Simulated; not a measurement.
Input and command of a calculation (plane waves; scalar-relativistic PAW potentials unless the input names others):

```yaml
crystal:
  lattice:
    - [3.5803002622, 0.0, 0.0]
    - [-1.7901501311, 3.0398342944, 0.0]
    - [0.0, 0.0, 32.0]
  atoms:
    - { symbol: W, position: [0.0, 0.0, 0.5] }
    - { symbol: Te, position: [0.3333333333, 0.6666666667, 0.5569970952] }
    - { symbol: Te, position: [0.3333333333, 0.6666666667, 0.4430029048] }
  periodic: [true, true, false]
basis:
  ecutwfc: 420
kpoints:
  mp_grid: { grid: [12, 12, 1] }
hamiltonian:
  xc: pbe
  dispersion: d3bj
scf:
  occupations: { method: gaussian, width: 0.02 }
  max_iter: 80
output:
  forces: true
  eigenvalues: true
  stress: true
relax:
  adjacent_minimum: "off"
  f_tol: 0.01
  max_steps: 40
  max_displacement: 5.0
```

```bash
dft run input.yaml --threads 1 --pin off --max-ram 2560MiB --backend cpu --events-out ev --progress --plain --runs-dir out
```

Abridged log:
```
Warning: output.stress: scf.convergence.dr2_threshold = 1e-7 eV (the SCF's general default) is looser than the 3e-10 eV advised for a printed stress (1e-10 eV for each atom of the cell: 3). ...
The last accepted step is kept in <dir> (removed where the run ends without a failure and the disk answers)
Pseudopotentials: kind: paw
Pseudopotential: W, paw, valence charge 14, recommended cutoff 420 eV (normal)
Pseudopotential: Te, paw, valence charge 16, recommended cutoff 420 eV (normal)
Functional definition: PBE
Crystal: 3 atoms, lattice volume = 348.273 Å³
Basis set: ecut = 420 eV, 6733 PW (Γ), exchange–correlation on 48×48×432 points (8 copies of the dense FFT grid, shifted against one another)
Bands: 28, of which v1, the nominal top of the filled ones, is band 23 counted from 1 (22 counted from 0)
Symmetry: 4 space group operations
Space group: Amm2 (ITA 38), of the structure as read, at distance tolerance 7.0e-5 Å
k-points: 43 of 144 (time reversal used)
Initial density: superposition of atomic densities (neutral atoms: chi_scale 0, normalization atom), corrected by the library's trained network
Initial wavefunctions: pseudopotential atomic-orbital guess
Functional: x = pbe(κ = 0.804, μ = 0.21951497), c = pbe(β = 0.06672455)
SCF iter   1: F=—  HF=-24346.061805 eV  |F-HF|=—  |Δ(HF+E_count)|=         —  Δρ=2.06e-3  dr2=7.04e-3  ethr=1.77e-3  ⟨swp⟩=16.9  Hψ=9506  notcnv=0
SCF iter   2: F=—  HF=-24346.066243 eV  |F-HF|=—  |Δ(HF+E_count)|=   4.44e-3  Δρ=1.11e-3  dr2=2.02e-3  ethr=1.53e-5  ⟨swp⟩=3.8  Hψ=3431  notcnv=0  defer=43
SCF iter   3: F=—  HF=-24346.069003 eV  |F-HF|=—  |Δ(HF+E_count)|=   2.76e-3  Δρ=1.71e-4  dr2=4.80e-4  ethr=4.38e-6  ⟨swp⟩=3.0  Hψ=2166  notcnv=0  defer=43
SCF iter   4: F=—  HF=-24346.068959 eV  |F-HF|=—  |Δ(HF+E_count)|=   4.42e-5  Δρ=1.35e-4  dr2=1.79e-4  ethr=1.04e-6  ⟨swp⟩=3.2  Hψ=2000  notcnv=0  defer=43
SCF iter   5: F=—  HF=-24346.068943 eV  |F-HF|=—  |Δ(HF+E_count)|=   1.62e-5  Δρ=3.52e-5  dr2=5.00e-6  ethr=3.89e-7  ⟨swp⟩=2.9  Hψ=1596  notcnv=0  defer=43
SCF iter   6: F=-24346.068946 eV  HF=-24346.068946 eV  |F-HF|=2.34e-7  |Δ(HF+E_count)|=   3.16e-6  Δρ=1.23e-5  dr2=1.21e-6  ethr=5.43e-9  ⟨swp⟩=18.3  Hψ=8030  notcnv=0
SCF 1 converged in 6 iterations: F = -24346.068946 eV  dr2 = 1.21e-6
relax step   1: F+E_penalty+E_count = -24346.06894617 eV  Δ(F+E_penalty+E_count) = +0.000e0 eV  max|allowed force component| = 2.002e-1 eV/Å  Δτ_max = 0.0000 Å  (6 SCF iters, dr2 threshold 2.50e-6 eV, accepted)
Initial density: handed on by an earlier stage of this run
Initial wavefunctions: those handed on with the density
SCF iter   1: F=—  HF=-24346.048131 eV  |F-HF|=—  |Δ(HF+E_count)|=         —  Δρ=2.06e-3  dr2=2.35e-2  ethr=4.82e-5  ⟨swp⟩=3.2  Hψ=5083  notcnv=0  defer=43
SCF iter   2: F=—  HF=-24346.047169 eV  |F-HF|=—  |Δ(HF+E_count)|=   9.63e-4  Δρ=1.39e-3  dr2=2.42e-2  ethr=4.82e-5  ⟨swp⟩=4.0  Hψ=2286  notcnv=0  defer=43
   ...
SCF iter   4: F=—  HF=-24346.072447 eV  |F-HF|=—  |Δ(HF+E_count)|=   1.80e-4  Δρ=1.36e-4  dr2=4.52e-5  ethr=2.21e-6  ⟨swp⟩=3.2  Hψ=1851  notcnv=0  defer=43
SCF iter   5: F=—  HF=-24346.072516 eV  |F-HF|=—  |Δ(HF+E_count)|=   6.83e-5  Δρ=3.62e-5  dr2=9.74e-6  ethr=9.82e-8  ⟨swp⟩=4.2  Hψ=2476  notcnv=0  defer=43
SCF iter   6: F=—  HF=-24346.072515 eV  |F-HF|=—  |Δ(HF+E_count)|=   5.49e-7  Δρ=5.38e-6  dr2=1.45e-7  ethr=2.12e-8  ⟨swp⟩=2.9  Hψ=1834  notcnv=0  defer=43
SCF iter   7: F=-24346.072515 eV  HF=-24346.072515 eV  |F-HF|=1.04e-8  |Δ(HF+E_count)|=   6.19e-8  Δρ=1.19e-6  dr2=7.85e-9  ethr=2.17e-10  ⟨swp⟩=18.7  Hψ=7564  notcnv=0
SCF 3 converged in 7 iterations: F = -24346.072515 eV  dr2 = 7.85e-9
relax step   3: F+E_penalty+E_count = -24346.07251521 eV  Δ(F+E_penalty+E_count) = -3.569e-3 eV  max|allowed force component| = 1.039e-2 eV/Å  Δτ_max = 0.0138 Å  (7 SCF iters, accepted)
SCF iter   1: F=—  HF=-24346.072536 eV  |F-HF|=—  |Δ(HF+E_count)|=         —  Δρ=2.84e-5  dr2=4.30e-6  ethr=1.10e-7  ⟨swp⟩=2.3  Hψ=2395  notcnv=0  defer=32
SCF iter   2: F=—  HF=-24346.072527 eV  |F-HF|=—  |Δ(HF+E_count)|=   9.63e-6  Δρ=1.96e-5  dr2=4.76e-6  ethr=9.36e-9  ⟨swp⟩=3.5  Hψ=2335  notcnv=0  defer=34
SCF iter   3: F=—  HF=-24346.072526 eV  |F-HF|=—  |Δ(HF+E_count)|=   5.26e-7  Δρ=9.81e-6  dr2=5.33e-7  ethr=9.36e-9  ⟨swp⟩=3.0  Hψ=1630  notcnv=0  defer=34
SCF iter   4: F=-24346.072526 eV  HF=-24346.072526 eV  |F-HF|=3.34e-9  |Δ(HF+E_count)|=   7.34e-8  Δρ=2.73e-6  dr2=1.82e-8  ethr=2.17e-10  ⟨swp⟩=11.2  Hψ=7221  notcnv=0
SCF 4 converged in 4 iterations: F = -24346.072526 eV  dr2 = 1.82e-8
relax step   4: F+E_penalty+E_count = -24346.07252618 eV  Δ(F+E_penalty+E_count) = -1.097e-5 eV  max|allowed force component| = 7.570e-5 eV/Å  Δτ_max = 0.0007 Å  (4 SCF iters, accepted)
SCF converged after 4 iterations
Free energy (F): -24346.072526 eV
Harris-Foulkes:  -24346.072526 eV  (|F-HF|=3.34e-9)
Internal energy: -24346.072526 eV  (E = F + TS)
E sigma→0 (E₀):  -24346.072526 eV
Fermi energy:    -4.138664 eV
  E_disp       = -1.145922  (pairwise vdW)
--- Forces (eV/Å), atoms counted from 1 ---
  atom   1  W      0.00000000    -0.00005810     0.00000000
  atom   2  Te     0.00000000     0.00002660    -0.00007570
  atom   3  Te     0.00000000     0.00002660     0.00007570
--- 2D stress c σ (N/m, compression-positive) ---
       -1.758924       0.000000       0.000000
        0.000000      -0.309790       0.000000
        0.000000       0.000000       0.000000
  P = ½ c Tr σ = -1.0344 N/m
  ° read free of the cell's end (the report's vacuum.weakly_bound_levels)
--- Relaxed structure (4 steps of the walk, 3 accepted, 0 SCFs on fresh bases) ---
  F+E_penalty+E_count = -24346.07252618 eV   max|allowed force component| = 7.570e-5 eV/Å
  cell:  # Å, volume = 348.2726 Å³
    - [3.5803002622, 0.0, 0.0]
    - [-1.7901501311, 3.0398342944, 0.0]
    - [0.0, 0.0, 32.0]
  atoms:
    - { symbol: W, position: [-0.00110273, -0.00220547, 0.5] }
    - { symbol: Te, position: [0.33388470, 0.66776940, 0.55655377] }
    - { symbol: Te, position: [0.33388470, 0.66776940, 0.44344622] }
```

One setting here is unusual or wrong in general: relaxation steps far too long (relax.max_displacement: not typed → 5.0). For this cell it did little harm to the result: the run converged in 24 SCF iterations over all its steps (reference: 24) with an energy at zero smearing within 0.01 meV/atom of the reference's, largest force 0.000 eV/Å, gap on the mesh 1.08 eV. A reference run from the same start on usual settings converged, and the end of its own relaxation has largest force 0.000 eV/Å, gap on the mesh 1.08 eV.

Time: 97 s on 1 thread of Intel(R) Xeon(R) 6975P-C (Granite Rapids) (shared host), peak memory 0.74 GiB.